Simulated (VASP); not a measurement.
A run of VASP 6.6.1 is set up as follows.

Contents of INCAR:

```
  ALGO = Normal
  EDIFF = 1E-7
  ENCUT = 520
  GGA = PE
  ISIF = 2
  ISMEAR = -1
  LASPH = T
  LCHARG = F
  LREAL = F
  LWAVE = F
  NBANDS = 16
  NELM = 100
  PREC = Accurate
  SIGMA = 0.02
```

The input KPOINTS:

```
k-points
0
Gamma
  6 6 6
```

POSCAR

```
AgI
1.0
    0.0000000000      3.1333541882      3.5384114547
    3.1333541882      0.0000000000      3.5384114547
    3.1333541882      3.1333541882      0.0000000000
Ag I
1 1
Direct
    0.0000000000      0.0000000000      0.0000000000
    0.2500000000      0.2500000000      0.2500000000
```

Potentials or basis: VASP PAW PBE potentials, release 64 (Ag, I).

Command:

```sh
$ cat potpaw_PBE.64/Ag/POTCAR potpaw_PBE.64/I/POTCAR > POTCAR
$ mpirun -np 1 vasp_std > vasp.out
```

Q: Predict the pressure.

A: 1.1 GPa.

Q: Predict the band gap on the k mesh.

A: 1.26 eV, direct.

Stress tensor (GPa, compression positive):
```
1.40 0.00 0.00
0.00 1.40 0.00
0.00 0.00 0.54
```

Caveat: spin-orbit coupling is left out, which moves the levels of the heavy elements.

Timing: the PBE single point behind this (2 atoms in its input) took 20 s (wall time) on one MPI rank of Intel Xeon Platinum 8559C (Emerald Rapids). The host was shared with other jobs.
